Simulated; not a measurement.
Input and steps of a relaxation of cell and atoms on SnGe₃O₈ on the sites of the rutile structure (relaxed group Cmmm) (a PAW code, PBEsol). It starts from the PBE minimum.

```yaml
crystal:
  lattice:
    - [3.2562336512, -3.2100276809, 0.0]
    - [3.2562336512, 3.2100276809, 0.0]
    - [0.0, 0.0, 5.9915759396]
  atoms:
    - { symbol: Ge, position: [0.5, 0.5, 0.0] }
    - { symbol: Ge, position: [0.0, 0.0, 0.7566985443] }
    - { symbol: O, position: [0.1933477363, 0.1933477363, 0.0] }
    - { symbol: O, position: [0.8066522637, 0.8066522637, 0.0] }
    - { symbol: O, position: [0.699060506, 0.300939494, 0.7659650568] }
    - { symbol: O, position: [0.300939494, 0.699060506, 0.7659650568] }
    - { symbol: Sn, position: [0.5, 0.5, 0.5] }
    - { symbol: Ge, position: [0.0, 0.0, 0.2433014557] }
    - { symbol: O, position: [0.1813185624, 0.1813185624, 0.5] }
    - { symbol: O, position: [0.8186814376, 0.8186814376, 0.5] }
    - { symbol: O, position: [0.699060506, 0.300939494, 0.2340349432] }
    - { symbol: O, position: [0.300939494, 0.699060506, 0.2340349432] }
kpoints:
  mp_grid: { grid: [6, 6, 4] }
hamiltonian:
  xc: pbesol
scf:
  occupations: { method: fermi_dirac, width: 0.02 }
relax:
  f_tol: 0.005
  cell: {}
```

The trajectory has 10 recorded frames, each with positions in Å and forces in eV/Å. The last, and any step after a large change of cell, is solved on a basis re-selected at its cell; pressure is positive in compression.

Step 1: energy 0.0 meV/atom from step 1, largest force component 0.085 eV/Å, pressure -6.78 GPa
```xyz
12
Lattice="3.2562 -3.2100 0.0000 3.2562 3.2100 0.0000 0.0000 0.0000 5.9916" Properties=species:S:1:pos:R:3:forces:R:3 pbc="T T T"
Ge    3.2562    0.0000    0.0000    0.0000    0.0000    0.0000
Ge    0.0000    0.0000    4.5338    0.0000    0.0000    0.0071
O     1.2592    0.0000    0.0000   -0.0849    0.0000    0.0000
O     5.2533    0.0000    0.0000    0.0849    0.0000    0.0000
O     3.2562   -1.2780    4.5893    0.0000    0.0570    0.0116
O     3.2562    1.2780    4.5893    0.0000   -0.0570    0.0116
Sn    3.2562    0.0000    2.9958    0.0000    0.0000    0.0000
Ge    0.0000    0.0000    1.4578    0.0000    0.0000   -0.0071
O     1.1808    0.0000    2.9958   -0.0740    0.0000    0.0000
O     5.3316    0.0000    2.9958    0.0740    0.0000    0.0000
O     3.2562   -1.2780    1.4022    0.0000    0.0570   -0.0116
O     3.2562    1.2780    1.4022    0.0000   -0.0570   -0.0116
```

Step 2: energy -7.3 meV/atom from step 1, largest force component 0.128 eV/Å, pressure -2.24 GPa
```xyz
12
Lattice="3.2295 -3.1864 0.0000 3.2295 3.1864 0.0000 0.0000 0.0000 5.9584" Properties=species:S:1:pos:R:3:forces:R:3 pbc="T T T"
Ge    3.2295    0.0000    0.0000    0.0000    0.0000    0.0000
Ge    0.0000    0.0000    4.5073    0.0000    0.0000    0.0156
O     1.2494    0.0000    0.0000    0.0283    0.0000    0.0000
O     5.2096    0.0000    0.0000   -0.0283    0.0000    0.0000
O     3.2295   -1.2676    4.5612    0.0000   -0.1057    0.0887
O     3.2295    1.2676    4.5612    0.0000    0.1057    0.0887
Sn    3.2295    0.0000    2.9792    0.0000    0.0000    0.0000
Ge    0.0000    0.0000    1.4511    0.0000    0.0000   -0.0156
O     1.1746    0.0000    2.9792   -0.1285    0.0000    0.0000
O     5.2844    0.0000    2.9792    0.1285    0.0000    0.0000
O     3.2295   -1.2676    1.3972    0.0000   -0.1057   -0.0887
O     3.2295    1.2676    1.3972    0.0000    0.1057   -0.0887
```

Step 3: energy -8.9 meV/atom from step 1, largest force component 0.043 eV/Å, pressure +0.18 GPa
```xyz
12
Lattice="3.2164 -3.1736 0.0000 3.2164 3.1736 0.0000 0.0000 0.0000 5.9393" Properties=species:S:1:pos:R:3:forces:R:3 pbc="T T T"
Ge    3.2164    0.0000    0.0000    0.0000    0.0000    0.0000
Ge    0.0000    0.0000    4.4953    0.0000    0.0000   -0.0294
O     1.2486    0.0000    0.0000    0.0266    0.0000    0.0000
O     5.1843    0.0000    0.0000   -0.0266    0.0000    0.0000
O     3.2164   -1.2673    4.5503    0.0000   -0.0234    0.0112
O     3.2164    1.2673    4.5503    0.0000    0.0234    0.0112
Sn    3.2164    0.0000    2.9697    0.0000    0.0000    0.0000
Ge    0.0000    0.0000    1.4441    0.0000    0.0000    0.0294
O     1.1663    0.0000    2.9697    0.0427    0.0000    0.0000
O     5.2665    0.0000    2.9697   -0.0427    0.0000    0.0000
O     3.2164   -1.2673    1.3890    0.0000   -0.0234   -0.0112
O     3.2164    1.2673    1.3890    0.0000    0.0234   -0.0112
```

Question: Estimate where the relaxation ends.

Answer:
Step 4: energy -8.9 meV/atom from step 1, largest force component 0.024 eV/Å, pressure +0.07 GPa
```xyz
12
Lattice="3.2164 -3.1717 0.0000 3.2164 3.1717 0.0000 0.0000 0.0000 5.9442" Properties=species:S:1:pos:R:3:forces:R:3 pbc="T T T"
Ge    3.2164    0.0000    0.0000    0.0000    0.0000    0.0000
Ge    0.0000    0.0000    4.4983    0.0000    0.0000    0.0034
O     1.2487    0.0000    0.0000    0.0239    0.0000    0.0000
O     5.1840    0.0000    0.0000   -0.0239    0.0000    0.0000
O     3.2164   -1.2667    4.5544    0.0000   -0.0199   -0.0029
O     3.2164    1.2667    4.5544    0.0000    0.0199   -0.0029
Sn    3.2164    0.0000    2.9721    0.0000    0.0000    0.0000
Ge    0.0000    0.0000    1.4459    0.0000    0.0000   -0.0034
O     1.1672    0.0000    2.9721    0.0122    0.0000    0.0000
O     5.2655    0.0000    2.9721   -0.0122    0.0000    0.0000
O     3.2164   -1.2667    1.3898    0.0000   -0.0199    0.0029
O     3.2164    1.2667    1.3898    0.0000    0.0199    0.0029
```

Step 5: energy -8.9 meV/atom from step 1, largest force component 0.025 eV/Å, pressure -0.01 GPa
```xyz
12
Lattice="3.2157 -3.1707 0.0000 3.2157 3.1707 0.0000 0.0000 0.0000 5.9468" Properties=species:S:1:pos:R:3:forces:R:3 pbc="T T T"
Ge    3.2156    0.0000    0.0000    0.0000    0.0000    0.0000
Ge    0.0000    0.0000    4.5003    0.0000    0.0000   -0.0028
O     1.2508    0.0000    0.0000   -0.0253    0.0000    0.0000
O     5.1805    0.0000    0.0000    0.0253    0.0000    0.0000
O     3.2156   -1.2677    4.5556    0.0000    0.0107    0.0120
O     3.2156    1.2677    4.5556    0.0000   -0.0107    0.0120
Sn    3.2156    0.0000    2.9734    0.0000    0.0000    0.0000
Ge    0.0000    0.0000    1.4465    0.0000    0.0000    0.0028
O     1.1676    0.0000    2.9734   -0.0042    0.0000    0.0000
O     5.2637    0.0000    2.9734    0.0042    0.0000    0.0000
O     3.2156   -1.2677    1.3912    0.0000    0.0107   -0.0120
O     3.2156    1.2677    1.3912    0.0000   -0.0107   -0.0120
```

Step 6: energy -8.9 meV/atom from step 1, largest force component 0.026 eV/Å, pressure 0.00 GPa
```xyz
12
Lattice="3.2150 -3.1703 0.0000 3.2150 3.1703 0.0000 0.0000 0.0000 5.9486" Properties=species:S:1:pos:R:3:forces:R:3 pbc="T T T"
Ge    3.2150    0.0000    0.0000    0.0000    0.0000    0.0000
Ge    0.0000    0.0000    4.5024    0.0000    0.0000   -0.0259
O     1.2493    0.0000    0.0000    0.0070    0.0000    0.0000
O     5.1807    0.0000    0.0000   -0.0070    0.0000    0.0000
O     3.2150   -1.2670    4.5576    0.0000    0.0001    0.0014
O     3.2150    1.2670    4.5576    0.0000   -0.0001    0.0014
Sn    3.2150    0.0000    2.9743    0.0000    0.0000    0.0000
Ge    0.0000    0.0000    1.4462    0.0000    0.0000    0.0259
O     1.1674    0.0000    2.9743   -0.0069    0.0000    0.0000
O     5.2627    0.0000    2.9743    0.0069    0.0000    0.0000
O     3.2150   -1.2670    1.3910    0.0000    0.0001   -0.0014
O     3.2150    1.2670    1.3910    0.0000   -0.0001   -0.0014
```

Step 7: energy -8.9 meV/atom from step 1, largest force component 0.002 eV/Å, pressure 0.00 GPa
```xyz
12
Lattice="3.2153 -3.1705 0.0000 3.2153 3.1705 0.0000 0.0000 0.0000 5.9479" Properties=species:S:1:pos:R:3:forces:R:3 pbc="T T T"
Ge    3.2153    0.0000    0.0000    0.0000    0.0000    0.0000
Ge    0.0000    0.0000    4.5012    0.0000    0.0000   -0.0017
O     1.2497    0.0000    0.0000   -0.0004    0.0000    0.0000
O     5.1810    0.0000    0.0000    0.0004    0.0000    0.0000
O     3.2153   -1.2671    4.5569    0.0000    0.0006    0.0004
O     3.2153    1.2671    4.5569    0.0000   -0.0006    0.0004
Sn    3.2153    0.0000    2.9739    0.0000    0.0000    0.0000
Ge    0.0000    0.0000    1.4466    0.0000    0.0000    0.0017
O     1.1673    0.0000    2.9739   -0.0003    0.0000    0.0000
O     5.2633    0.0000    2.9739    0.0003    0.0000    0.0000
O     3.2153   -1.2671    1.3909    0.0000    0.0006   -0.0004
O     3.2153    1.2671    1.3909    0.0000   -0.0006   -0.0004
```

Step 8: energy -7.3 meV/atom from step 1, largest force component 0.002 eV/Å, pressure -0.27 GPa
```xyz
12
Lattice="3.2153 -3.1705 0.0000 3.2153 3.1705 0.0000 0.0000 0.0000 5.9479" Properties=species:S:1:pos:R:3:forces:R:3 pbc="T T T"
Ge    3.2153    0.0000    0.0000    0.0000    0.0000    0.0000
Ge    0.0000    0.0000    4.5012    0.0000    0.0000   -0.0018
O     1.2497    0.0000    0.0000   -0.0008    0.0000    0.0000
O     5.1810    0.0000    0.0000    0.0008    0.0000    0.0000
O     3.2153   -1.2671    4.5569    0.0000    0.0011    0.0002
O     3.2153    1.2671    4.5569    0.0000   -0.0011    0.0002
Sn    3.2153    0.0000    2.9739    0.0000    0.0000    0.0000
Ge    0.0000    0.0000    1.4466    0.0000    0.0000    0.0018
O     1.1673    0.0000    2.9739   -0.0004    0.0000    0.0000
O     5.2633    0.0000    2.9739    0.0004    0.0000    0.0000
O     3.2153   -1.2671    1.3909    0.0000    0.0011   -0.0002
O     3.2153    1.2671    1.3909    0.0000   -0.0011   -0.0002
```

Step 9: energy -7.4 meV/atom from step 1, largest force component 0.002 eV/Å, pressure 0.00 GPa
```xyz
12
Lattice="3.2137 -3.1690 0.0000 3.2137 3.1690 0.0000 0.0000 0.0000 5.9465" Properties=species:S:1:pos:R:3:forces:R:3 pbc="T T T"
Ge    3.2137    0.0000    0.0000    0.0000    0.0000    0.0000
Ge    0.0000    0.0000    4.5001    0.0000    0.0000    0.0001
O     1.2494    0.0000    0.0000   -0.0025    0.0000    0.0000
O     5.1780    0.0000    0.0000    0.0025    0.0000    0.0000
O     3.2137   -1.2667    4.5559    0.0000   -0.0024    0.0003
O     3.2137    1.2667    4.5559    0.0000    0.0024    0.0003
Sn    3.2137    0.0000    2.9732    0.0000    0.0000    0.0000
Ge    0.0000    0.0000    1.4463    0.0000    0.0000   -0.0001
O     1.1669    0.0000    2.9732    0.0000    0.0000    0.0000
O     5.2605    0.0000    2.9732    0.0000    0.0000    0.0000
O     3.2137   -1.2667    1.3906    0.0000   -0.0024   -0.0003
O     3.2137    1.2667    1.3906    0.0000    0.0024   -0.0003
```

Step 10: energy -7.3 meV/atom from step 1, largest force component 0.002 eV/Å, pressure -0.01 GPa
```xyz
12
Lattice="3.2137 -3.1690 0.0000 3.2137 3.1690 0.0000 0.0000 0.0000 5.9465" Properties=species:S:1:pos:R:3:forces:R:3 pbc="T T T"
Ge    3.2137    0.0000    0.0000    0.0000    0.0000    0.0000
Ge    0.0000    0.0000    4.5001    0.0000    0.0000    0.0001
O     1.2494    0.0000    0.0000   -0.0024    0.0000    0.0000
O     5.1780    0.0000    0.0000    0.0024    0.0000    0.0000
O     3.2137   -1.2667    4.5559    0.0000   -0.0024    0.0002
O     3.2137    1.2667    4.5559    0.0000    0.0024    0.0002
Sn    3.2137    0.0000    2.9732    0.0000    0.0000    0.0000
Ge    0.0000    0.0000    1.4463    0.0000    0.0000   -0.0001
O     1.1669    0.0000    2.9732    0.0000    0.0000    0.0000
O     5.2605    0.0000    2.9732    0.0000    0.0000    0.0000
O     3.2137   -1.2667    1.3906    0.0000   -0.0024   -0.0002
O     3.2137    1.2667    1.3906    0.0000    0.0024   -0.0002
```

The walk took 8 steps and changed the volume by -3.3 %. The last SCF, on a fresh basis, lies 7.3 meV an atom below the first. At the end: space group Cmmm (No. 65), orthorhombic; conventional cell a = 6.338 Å, b = 6.427 Å, c = 5.946 Å, 10.09 Å³ an atom. Around Ge lie 6 O at 1.88–1.96 Å; around Ge lie 6 O at 1.90–1.92 Å; around O lie 3 Ge at 1.91–1.96 Å; around O lie 2 Ge at 1.88–1.90 Å and 1 Sn at 2.03 Å; around Sn lie 6 O at 2.03–2.05 Å; around O lie 2 Ge at 1.92 Å and 1 Sn at 2.05 Å.

Wall time 38 s on 1 × NVIDIA H100 80GB HBM3 with 2 threads of AMD EPYC 7R13 Processor (Zen 3) (shared host); peak host memory 1.2 GiB.

All values are calculated for a non-magnetic cell, which may be hypothetical.
